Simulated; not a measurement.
As2Se3 (tetradymite), relaxed with r2SCAN+rVV10, was run under altered settings. All numbers are computed, without spin polarisation but where a row says otherwise.

```xyz
5
Lattice="1.8857 1.0887 9.3554 -1.8857 1.0887 9.3554 0.0000 -2.1775 9.3554" Properties=species:S:1:pos:R:3 pbc="T T T"
As    0.0000    0.0000   11.1054
As    0.0000    0.0000   16.9608
Se    0.0000    0.0000    6.1492
Se    0.0000    0.0000   21.9170
Se    0.0000    0.0000    0.0000
```

The base run's other keys:
```yaml
kpoints:
  mp_grid: { grid: [4, 4, 4] }
hamiltonian:
  xc: hse06
scf:
  occupations: { method: fixed }
  n_extra_bands: 5
```

It takes 22 iterations with 2281 plane waves at 420 eV and 13 k points, and leaves a mean stress of -0.60 GPa. The gap over this mesh is 0.798 eV. It ran on 4 threads of Arm Neoverse N1, with other jobs on the host.

Outcomes, with energy and stress as changes against the base:
```tsv
setting	outcome	ΔF (meV/atom)	Δ mean stress (GPa)	gap on the mesh (eV)	iterations	wall time
PBE hybrid, exx coeff 1.0, unscreened	converged	–	-6.6	5.012	39	96 s
hamiltonian.xc: hiss	refused	–	–	–	–	1.2 s
PBE hybrid, exx coeff -0.2, omega 0.3 1/Å	refused	–	–	–	–	0.04 s
scf.mixing.beta: 1.0	converged	0.0	0.0	0.798	21	68 s
```
A dash marks a value that wasn't obtained or can't be compared. Stress is positive in compression. The base took 73 s.

- PBE hybrid, exx coeff 1.0, unscreened. That is 100 % exact exchange, at all ranges, against HSE06's 25 % screened at 0.208 1/Å. The mean stress moves by -6.6 GPa and the gap on the mesh by +4.215 eV (to 5.012). Totals of different functionals aren't comparable.
- hamiltonian.xc: hiss. The input is refused before any iteration. Error: inconsistent input (scf.exx.singularity, hamiltonian.xc): left to auto with a screened hybrid — auto would keep the own limit of the kernel of several ranges that all end (none), and with it the interaction's periodic images, which move energies and levels by what the mesh and the cell leave; type `singularity […]
- PBE hybrid, exx coeff -0.2, omega 0.3 1/Å. It is rejected at once. Error: invalid value for `hamiltonian.xc.exx.coeff`: must be finite and in (0, 1]; got -0.2

Within 1 meV an atom, 0.1 GPa and 0.005 eV of the base stay: scf.mixing.beta: 1.0.

Spin-orbit coupling is left out.

The program warns that its thresholds are loose for a hybrid's stress.
